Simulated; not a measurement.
## Kick test of a cell of AlCl2F

The cell was found from a structure generator's guess, not taken from experiment.

Theory: DFT PBE, scalar-relativistic, plane waves, PAW. Cutoff 420 eV; k points 6×6×8 on the computed 4-atom cell (Γ-centred); Gaussian smearing, width 0.02 eV; no spin polarisation.

The cell below (4 atoms, space group P4/mmm (No. 123)) is relaxed within its symmetry.

```yaml
crystal:
  lattice:
    - [4.68384, 0.00000, 0.00000]
    - [0.00000, 4.68384, 0.00000]
    - [0.00000, 0.00000, 3.64600]
  atoms:
    - { symbol: Al, position: [0.00000, 0.00000, 0.00000] }
    - { symbol: Cl, position: [0.00000, 0.50000, 0.00000] }
    - { symbol: Cl, position: [0.50000, 0.00000, 0.00000] }
    - { symbol: F, position: [0.00000, 0.00000, 0.50000] }
```

For the test a repeat of it with 8 atoms (edges 4.68, 4.68, 7.29 Å) was strained at random (σ = 1.5 % a component), the atoms were moved at random (σ = 0.05 Å), and all was relaxed again on a coarse 4×4×2 mesh (in the run’s order of axes) with 0.10 eV smearing, with no symmetry imposed.

Question: Is the structure stable against such a distortion?

Answer: It returns, within 1 meV/atom of the unmoved cell on that mesh and with the same symmetry when read at 0.1 Å (P1 at 0.01 Å, so small strains and shifts remain). No instability shows in this cell; modes of other wave vectors, which need another repeat, aren't tested.

Wall-clock times, where recorded: PBE single point (8 atoms), 1.2 s; PBE cell relaxation (2 runs, 4 to 8 atoms), 4.7 to 10 s each. They ran on one thread of AMD EPYC 9R45 (Zen 5). Launch command: `dft run input.yaml --threads 1 --pin off --max-ram 2560MiB --backend cpu --events-out ev --progress --plain --runs-dir out`. Each time covers all that its run computed. The hosts were shared, and the program was a development build.
